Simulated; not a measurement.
Computed properties of La2AsN (ordering on rocksalt)

All numbers come from a plane-wave code. Values at 0 K without nuclear motion; no magnetic order is allowed, and the phase may be a hypothetical one.

The cell is an ordered 4-atom cell of La2AsN on the rocksalt lattice (P4/mmm); cell and atoms were relaxed with r2SCAN. The symmetry is P4/mmm (No. 123, tetragonal); a = 4.117 Å, c = 5.839 Å in the conventional setting, 24.74 Å³ an atom. N is surrounded by 6 La at 2.91–2.92 Å; La is surrounded by 4 As at 2.91 Å and 2 N at 2.92 Å; As is surrounded by 6 La at 2.91–2.92 Å; La is surrounded by 4 N at 2.91 Å and 2 As at 2.92 Å.

```
N La As
1.0
     4.11697    0.00000    0.00000
     0.00000    4.11697    0.00000
     0.00000    0.00000    5.83943
N La As
1 2 1
Direct
  0.00000 0.00000 0.00000
  0.00000 0.00000 0.50000
  0.50000 0.50000 0.00000
  0.50000 0.50000 0.50000
```

Relaxed lattice by functional, symmetry kept:

| functional | k mesh | a (Å) | c (Å) | volume (Å³/atom) |
| --- | --- | --- | --- | --- |
| PBE | 6×6×4 | 4.115 | 5.842 | 24.73 |
| r2SCAN | 6×6×4 | 4.117 | 5.839 | 24.74 |

On this one geometry the levels give:
```json
{"level": "PBE", "k mesh": "6×6×4", "gap (eV)": "none (overlap 0.08)", "kind": "–", "edges": "–", "least direct gap (eV)": "–", "rough cost": "21 core-seconds"}
{"level": "PBE+SOC", "k mesh": "6×6×4", "gap (eV)": "none (overlap 0.06)", "kind": "–", "edges": "–", "least direct gap (eV)": "–", "rough cost": "110 core-seconds"}
{"level": "r2SCAN", "k mesh": "6×6×4", "gap (eV)": "0.03", "kind": "direct", "edges": "Γ", "least direct gap (eV)": "0.03", "rough cost": "30 core-seconds"}
{"level": "HSE06", "k mesh": "4×4×4", "gap (eV)": "0.13", "kind": "direct", "edges": "Γ", "least direct gap (eV)": "0.13", "rough cost": "8 core-minutes"}
```
All runs use a smearing of 0.02 eV.
Wave cutoffs: 420 eV, 500 eV (r2SCAN).
Costs come from shared machines and give only the order; PBE's includes the band path. The runs had 2 threads of Arm Neoverse N1, with other jobs on the host.

With HSE06 the gap is 0.13 eV and direct, at Γ. PBE+SOC gives no gap: the lowest nominally empty band dips 0.06 eV below the top of the last filled one (its bottom at Γ–Z (0.50 of the way from Γ), the top at Γ), so the cell is a metal or semimetal at this level.

The levels disagree on the kind of gap: direct with r2SCAN, HSE06; no gap with PBE, PBE+SOC.

Only the levels marked +SOC include spin-orbit coupling.

The meshes of the hybrids are coarse, so their gaps aren't converged to the digits shown.
